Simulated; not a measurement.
**Yb, dhcp: geometry optimisation**

Level of theory: DFT, revPBE, plane waves (420 eV) with PAW, scalar-relativistic. The PAW files were generated under PBE, with cores re-solved for the functional.

k-point mesh 9×9×3, Fermi-Dirac smearing 0.1 eV, no spin polarisation. Cell and atoms relax.

Starting structure:

```yaml
crystal:
  lattice:
    - [3.8793238081, 0.0, 0.0]
    - [-1.939661904, 3.3595929673, 0.0]
    - [0.0, 0.0, 12.6698715572]
  atoms:
    - { symbol: Yb, position: [0.0, 0.0, 0.0] }
    - { symbol: Yb, position: [0.0, 0.0, 0.5] }
    - { symbol: Yb, position: [0.3333333333, 0.6666666667, 0.25] }
    - { symbol: Yb, position: [0.6666666667, 0.3333333333, 0.75] }
hamiltonian:
  xc: revpbe
  pseudopotentials:
    kind: paw
    paw:
      Yb: "pseudopotentials/Yb.paw"
basis:
  ecutwfc: 420
  fft_grid_basis: typed
kpoints:
  mp_grid: { grid: [9, 9, 3], shift: [0, 0, 0] }
magnetization:
  spin_polarized: false
scf:
  occupations: { method: fermi_dirac, width: 0.1 }
relax:
  max_steps: 60
  f_tol: 0.01
  cell: {}
```

Task: What cell does the relaxation end in?

Result: P6_3/mmc with a = 3.774 Å, c = 12.359 Å (c/a = 3.275); 38.10 Å³ per atom against 41.28 at the start (-7.7 %).

Task: How much energy does the relaxation gain?

Result: 12.4 meV per atom.

Path of the relaxation (the plane waves are chosen anew near the end, which can shift the energy a little):

```json
{"step": "0", "E − E(final) (meV/atom)": "12.42", "V (Å³/atom)": "41.281", "P (GPa)": "-1.16", "max force (eV/Å)": "0.000"}
{"step": "1", "E − E(final) (meV/atom)": "3.86", "V (Å³/atom)": "39.886", "P (GPa)": "-0.70", "max force (eV/Å)": "0.000"}
{"step": "2", "E − E(final) (meV/atom)": "-0.71", "V (Å³/atom)": "37.928", "P (GPa)": "0.08", "max force (eV/Å)": "0.000"}
{"step": "3", "E − E(final) (meV/atom)": "-0.70", "V (Å³/atom)": "38.104", "P (GPa)": "0.00", "max force (eV/Å)": "0.000"}
{"step": "4", "E − E(final) (meV/atom)": "0.00", "V (Å³/atom)": "38.104", "P (GPa)": "-0.02", "max force (eV/Å)": "0.000"}
```

The revPBE relaxation behind this (4 atoms in its input) took 33 s on 2 threads of Intel Xeon Platinum 8488C (Sapphire Rapids). The host was shared with other jobs. The program was a development build.
